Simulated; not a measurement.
ThSb (zincblende structure)

The computed numbers are results of PBE, scalar-relativistic (no spin polarisation) in a plane-wave PAW code at 420 eV, Γ-centred 8×8×8 mesh, 0.05 eV Gaussian smearing. The datasets are the program's generated set soft_2.

```xyz
2
Lattice="0.0000 3.5416 3.5416 3.5416 0.0000 3.5416 3.5416 3.5416 0.0000" Properties=species:S:1:pos:R:3 pbc="T T T"
Th    0.0000    0.0000    0.0000
Sb    1.7708    1.7708    1.7708
```

This is a trial structure; measured cells of the compound in the Crystallography Open Database are in space group Fm-3m (rock salt).

The run above is the reference. The same cell was run again with other input settings; several of them aren't fit for production, so the rows show the settings' effect and aren't properties of the material.

```tsv
keys changed	outcome	ΔE (meV/atom)	P (GPa)	gap on the mesh (eV)	cell moment (μB)	largest force component (eV/Å)	SCF iterations	rough core-seconds	new warnings
none (reference)	converged	0.0	0.0	metal	–	0.000	–	–	–
scf.eigensolver.kind: "davidson"; scf.occupations.width: 0.05 → null; scf.occupations.method: "gaussian" → "tetrahedron_uncorrected"	converged	10.7	0.0	metal	–	0.000	8	9	band table not solved further
scf.occupations.width: 0.05 → 0.3; scf.occupations.method: "gaussian" → "fermi_dirac"	converged	-3.9	1.1	metal	–	0.000	7	9	–
scf.occupations.method: "gaussian" → "cold"; scf.occupations.width: 0.05 → 0.15	converged	0.4	0.0	metal	–	0.000	7	8	–
accuracy: "medium"; kpoints.mp_grid.grid: [8, 8, 8] → [3, 3, 3]; hamiltonian.xc: "pbe" → "pbesol"	converged	–	-2.0	metal	–	0.000	6	1.4	–
kpoints.mp_grid.grid: [8, 8, 8] → [6, 6, 6]	converged	2.0	0.0	metal	–	0.000	7	3	–
accuracy: "low"	converged	0.0	0.0	metal	–	0.000	7	5	–
```

ΔE is the energy with the smearing extrapolated to zero. It is left out where the change alters the Hamiltonian or the spin treatment. The varied runs start from atomic densities (corrected by the program's trained start where that serves), with the default search for lower states unless a row changes it.

(1) What happens with these changes: scf.mixing.algorithm: "broyden"; scf.mixing.beta: 0.3; scf.mixing.preconditioner: "ldos"; hamiltonian.xc: "pbe" → "lda"?

Answer:

(1) outcome converged, P (GPa) -2.7, gap on the mesh (eV) metal, largest force component (eV/Å) 0.000, SCF iterations 10, rough core-seconds 7.

1 further run (cut off, refused for memory, with changed atoms or starts, or in doubt) is left out.

Of the reference: Spin–orbit coupling, which matters for such heavy elements, is left out. The cell is a metal with an odd number of electrons, and spin polarisation wasn't tried.

Hardware for the timed runs behind this: 2 threads of Arm Neoverse V1. The hosts were shared, and the program was a development build.
